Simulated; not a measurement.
The elements of this relaxed trial crystal are hidden behind letters.

```
lattice vectors (Å)
   2.6097    0.0000    0.0000
  -1.3049    2.2601    0.0000
   0.0000    0.0000    5.8290
fractional positions
X 0.0000 0.5000 0.3333
X 0.5000 0.0000 0.0000
X 0.5000 0.5000 0.6667
Z 0.5000 0.5000 0.1667
Z 0.0000 0.5000 0.8333
Z 0.5000 0.0000 0.5000
```

Theory: DFT PBE, scalar-relativistic, plane waves, PAW. Settings of the last relaxation (6-atom cell): 420 eV, 12×12×4 k points, Gaussian smearing of 0.02 eV, no spin polarisation.

```
Space group                                : P6_422 (No. 181)
Conventional cell                          : a = 2.610 Å, c = 5.829 Å
Volume per atom                            : 5.73 Å³
Density                                    : 3.60 g/cm³
Formation energy                           : −0.240 eV/atom
Gap on the 12×12×4 mesh of the 6-atom cell : 3.70 eV
```

Energies are uncorrected and count from the elements' standard states at the same level.

Question: X is a p-block element of period 2 and Z is a p-block element of period 2. Which elements are they?

Answer: X = B, Z = N, so the formula is BN. Density times volume gives a mean mass of 3.60 × 5.73/1.6605 = 12.4 u per atom, and this set has 12.4 u. B is surrounded by 4 N at 1.63 Å; N has 4 B at 1.63 Å. Swapping B and N gives the same structure, so either order is right.

Kohn–Sham gaps at this level usually fall short of measured ones. Symmetry constrained the relaxation, so the result can be a saddle point.

Wall-clock times with 6 atoms in the input, where recorded: PBE single point, 3.3 s; PBE cell relaxation (2 runs), 12 to 36 s each. They ran on one thread of AMD EPYC 7R43 (Zen 3). Launch command: `dft run input.yaml --threads 1 --pin off --max-ram 2048MiB --backend cpu --events-out ev --progress --plain --runs-dir out`. This isn't a like-for-like benchmark. The hosts were shared with other jobs. The program was a development build.
